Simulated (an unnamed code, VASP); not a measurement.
# Two plane-wave programs on SiO2

```xyz
3
Lattice="2.6785 0.0000 0.0000 -1.3393 2.3197 0.0000 0.0000 0.0000 27.6241" Properties=species:S:1:pos:R:3 pbc="T T T"
Si    0.0000    1.5465    9.0000
O     1.3393    0.7732    9.9125
O     0.0000    0.0000    8.0875
```

The cell was built by a generator and needn't be a form met in nature.

Alike in both runs: functional PBEsol; k mesh 12 × 12 × 1; occupations gaussian, width 0.1 eV; no spin polarisation.

The unnamed code relaxed the structure, and its values are those at the end. VASP's run is a single point on that final structure, the one shown.

|  | VASP | unnamed code |
| --- | --- | --- |
| version | VASP 6.6.1 | unnamed code |
| potentials or method | VASP PAW PBE potentials, release 64 (Si, O) | scalar-relativistic, plane waves, PAW |
| plane-wave cutoff (eV) | 520 | 420 |
| valence electrons in the cell | 16 | 16 |

```csv
,VASP,unnamed code,unnamed code less VASP
gap on the k mesh at the Fermi level (eV),6.82,6.84,+0.016
least direct gap on the mesh (eV),7.44,7.44,+0.003
rms of the force components (eV/Å),0.016,0.002,-0.0146
```

The unnamed code warned: «slab_cell_height_set».

Caveats: the PAW data sets were made with another functional, which shifts forces and pressure a little (VASP). PBEsol gaps usually lie below the measured ones, often by a third to a half.

Run times:

- unnamed code: 5.5 s of wall time on 4 threads of an AMD EPYC 9R45 (Zen 5), started by `dft run input.yaml --threads 4 --pin off --max-ram 11264MiB --backend cpu --events-out ev --progress --plain --runs-dir out`.

Each time is that of a single run on a shared host, so it is rough. The unnamed code's time covers its whole relaxation, of 12 steps. The unnamed code was a development build. These times show the scale of the cost.
